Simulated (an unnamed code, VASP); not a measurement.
## SiC: VASP beside the unnamed code

```
CELL_PARAMETERS angstrom
1.42060 -4.65699 0.00000
1.42060 4.65699 0.00000
0.00000 0.00000 2.95525
ATOMIC_POSITIONS crystal
Si 0.19500 0.80500 0.00000
Si 0.80500 0.19500 0.00000
C 0.09403 0.90597 0.50000
C 0.90597 0.09403 0.50000
```

Alike in both runs: task relaxation of cell and atoms; functional PBE; k mesh 6 × 6 × 6; occupations gaussian, width 0.1 eV; no spin polarisation.

|  | VASP | unnamed code |
| --- | --- | --- |
| version | VASP 6.6.1 | unnamed code |
| potentials or method | VASP PAW PBE potentials, release 64 (Si, C) | scalar-relativistic, plane waves, PAW |
| plane-wave cutoff (eV) | 600 | 420 |
| valence electrons in the cell | 16 | 16 |

```tsv
	VASP	unnamed code	unnamed code less VASP
gap on the k mesh at the Fermi level, each at its own relaxed structure (eV)	none	none	-
relaxed volume (Å³/atom)	14.61	14.77	+0.157
relaxed cell length with the largest relative difference (Å)	3.159	3.161	+0.0018
energy change over the relaxation (meV/atom)	-2626	-2646	-19.6
```

A gap of «none» marks a metal or a gap that the smearing closes.

Caveats: the k mesh is coarse (spacing up to 0.39 Å⁻¹), so the values aren't converged; the volume moved by over 15 % (VASP).

Cost of the runs:

|  | VASP | unnamed code |
| --- | --- | --- |
| wall time | not given | 108 s |
| run on | 1 core | 1 thread |
| processor | Intel Xeon 6975P-C (Granite Rapids) | Intel Xeon at 2.5 GHz (Skylake/Cascade Lake) |
| launch command | `mpirun -np 1 vasp_std > vasp.out` | `dft run input.yaml --threads 1 --pin off --max-ram 2560MiB --backend cpu --events-out ev --progress --plain --runs-dir out` |

Each run was timed once on a host shared with other jobs, which can slow it. The unnamed code's time covers its whole relaxation, of 14 steps. The unnamed code was a development build.
